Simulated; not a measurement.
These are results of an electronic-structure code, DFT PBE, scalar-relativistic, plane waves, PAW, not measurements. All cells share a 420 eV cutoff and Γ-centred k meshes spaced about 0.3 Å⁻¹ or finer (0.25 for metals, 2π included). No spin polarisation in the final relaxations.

These are static total energies at zero pressure. All come from trial cells, and lower structures may exist.

Task: Which of these relaxed structures of Ga3BAs4 is the lowest in energy?
1.

```
CELL_PARAMETERS angstrom
3.87155 0.00000 0.00000
0.00000 3.87155 0.00000
0.00000 0.00000 22.39018
ATOMIC_POSITIONS crystal
Ga 0.00000 0.50000 0.83280
Ga 0.50000 0.00000 0.69984
Ga 0.00000 0.50000 0.30016
Ga 0.50000 0.00000 0.43338
Ga 0.00000 0.50000 0.56662
Ga 0.50000 0.00000 0.16720
B 0.00000 0.50000 0.04993
B 0.50000 0.00000 0.95007
As 0.00000 0.00000 0.00000
As 0.50000 0.50000 0.90018
As 0.50000 0.50000 0.09982
As 0.00000 0.00000 0.76650
As 0.50000 0.50000 0.63326
As 0.50000 0.50000 0.36674
As 0.00000 0.00000 0.50000
As 0.00000 0.00000 0.23350
```

2.

```
CELL_PARAMETERS angstrom
7.75363 0.00000 0.00000
0.00000 6.71148 0.00000
0.00000 0.00000 6.40254
ATOMIC_POSITIONS crystal
Ga 0.74761 0.67331 0.49976
Ga 0.25239 0.67331 0.49976
Ga 0.50000 0.84699 0.99827
Ga 0.00000 0.15301 0.49827
Ga 0.24761 0.32669 0.99976
Ga 0.75239 0.32669 0.99976
B 0.00000 0.82808 0.99742
B 0.50000 0.17192 0.49742
As 0.50000 0.87703 0.38698
As 0.00000 0.82155 0.32888
As 0.22303 0.67945 0.88697
As 0.77697 0.67945 0.88697
As 0.50000 0.17845 0.82888
As 0.72303 0.32055 0.38697
As 0.27697 0.32055 0.38697
As 0.00000 0.12297 0.88698
```

3.

```
CELL_PARAMETERS angstrom
5.51124 0.00000 0.00000
0.00000 5.51124 0.00000
0.00000 0.00000 5.51124
ATOMIC_POSITIONS crystal
Ga 0.00000 0.50000 0.50000
Ga 0.50000 0.00000 0.50000
Ga 0.50000 0.50000 0.00000
B 0.00000 0.00000 0.00000
As 0.77241 0.77241 0.22759
As 0.77241 0.22759 0.77241
As 0.22759 0.77241 0.77241
As 0.22759 0.22759 0.22759
```

Result: 2. It has Ga and B ordered on wurtzite sites, space group Pmn2_1 (No. 31); the next, 3, with Ga and B ordered on zinc blende sites, space group P-43m (No. 215), lies 44 meV/atom higher. Counting As atoms around B and Ga (those within 1.25 times the shortest such distance or 1.15 times the sum of covalent radii, 1.27 where that leaves under three), the lowest and the next both have Ga 4, B 4.

With atoms moved at random, P-43m came back. Without a clear test, and held by symmetry: Pmn2_1 and P-4m2.

Some types were kept out of the candidates beforehand, so the set may lack a known form.

Run times: 6 of the runs behind this (PBE cell relaxation; inputs of 8 to 16 atoms) needed 9.9 s to 13 min of wall time each (median 92 s), on one thread of Intel Xeon 6975P-C (Granite Rapids). Launch command: `dft run input.yaml --threads 1 --pin off --max-ram 2560MiB --backend cpu --events-out ev --progress --plain --runs-dir out`. The hosts were shared, so the times are rough. The program was a development build.
